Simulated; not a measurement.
**GdZn under several functionals and dispersion corrections (calculated)**

Starting cell:

```
Gd Zn
1.0
     3.61800    0.00000    0.00000
     0.00000    3.61800    0.00000
     0.00000    0.00000    3.61800
Gd Zn
1 1
Direct
  0.00000 0.00000 0.00000
  0.50000 0.50000 0.50000
```

Plane waves and PAW, scalar-relativistic (no spin–orbit coupling), 8×8×8 k-mesh. Spin-polarised, started with parallel moments of up to 8.0 μB. In the setting of the table the starting cell (space group Pm-3m) has 3.618 × 3.618 × 3.618 Å. Each functional was followed to zero pressure by scaling the cell, shape and atoms held, then fitted over four more volumes within ±4 % of it.

**Question.** What cell, stiffness and gap does each give?

**Answer.** 
```tsv
functional	V0 (Å³/atom)	cell	B0 (GPa)	B′ from the pressures	gap on the mesh	largest moment in an atom's sphere (μB)	cutoff (eV)
r2SCAN +U (Gd: 4.0 eV)	23.10	3.588 × 3.588 × 3.588 Å	63	4.4	zero (metallic on this mesh)	7.37	500
r2SCAN + rVV10 +U (Gd: 4.0 eV)	22.72	3.568 × 3.568 × 3.568 Å	66	4.2	zero (metallic on this mesh)	7.37	500
revPBE +U (Gd: 6.0 eV)	24.19	3.644 × 3.644 × 3.644 Å	54	4.2	zero (metallic on this mesh)	7.29	420
r2SCAN + D3(BJ)-ATM +U (Gd: 4.0 eV)	22.73	3.569 × 3.569 × 3.569 Å	66	4.2	zero (metallic on this mesh)	7.37	500
revPBE + D4 +U (Gd: 6.0 eV)	22.99	3.583 × 3.583 × 3.583 Å	58	3.6	zero (metallic on this mesh)	7.28	420
```

The volumes span 6.4 %, from r2SCAN + rVV10 +U (Gd: 4.0 eV) to revPBE +U (Gd: 6.0 eV). The stiffness doesn't follow the volume steadily: stiffest r2SCAN + rVV10 +U (Gd: 4.0 eV) (66 GPa at 22.72 Å³/atom) and r2SCAN + D3(BJ)-ATM +U (Gd: 4.0 eV) (66 GPa at 22.73 Å³/atom), softest revPBE +U (Gd: 6.0 eV) (54 GPa at 24.19 Å³/atom), yet r2SCAN +U (Gd: 4.0 eV) is stiffer than revPBE + D4 +U (Gd: 6.0 eV) in a larger cell (63 against 58 GPa). Adding rVV10 to r2SCAN pulls the cell in by 1.6 %. Adding D4 to revPBE pulls the cell in by 5.0 %.

Caveats: filled bands differ between k-points; not tested for a lower state; only parallel moments were run, and the real order may differ; state of the open shells carried from another run.

Points behind the fit for r2SCAN + rVV10 +U (Gd: 4.0 eV):

```json
{"V (Å³/atom)": "21.812", "E − Emin (meV/atom)": "7.99", "P (GPa)": "2.89"}
{"V (Å³/atom)": "22.266", "E − Emin (meV/atom)": "1.94", "P (GPa)": "1.37"}
{"V (Å³/atom)": "22.720", "E − Emin (meV/atom)": "0.00", "P (GPa)": "0.00"}
{"V (Å³/atom)": "23.175", "E − Emin (meV/atom)": "1.79", "P (GPa)": "-1.24"}
{"V (Å³/atom)": "23.629", "E − Emin (meV/atom)": "6.93", "P (GPa)": "-2.35"}
```

Time and hardware: 32 of the runs behind this (inputs of 2 atoms) needed 1.6 to 6.8 s of wall time each (median 4.4 s), on 4 threads of Intel Xeon Platinum 8488C (Sapphire Rapids). Of these: PBE+U single point (2 runs), 1.6 to 2.3 s each; revPBE+U single point (6 runs), 1.6 to 2.4 s each; r2SCAN+U single point (6 runs), 4.1 to 5.8 s each. Launch command: `dft run input.yaml --threads 4 --pin off --max-ram 6144MiB --backend cpu --events-out ev --progress --plain --runs-dir out`. Each time covers all that its run computed. The hosts were shared with other jobs. The program was a development build.
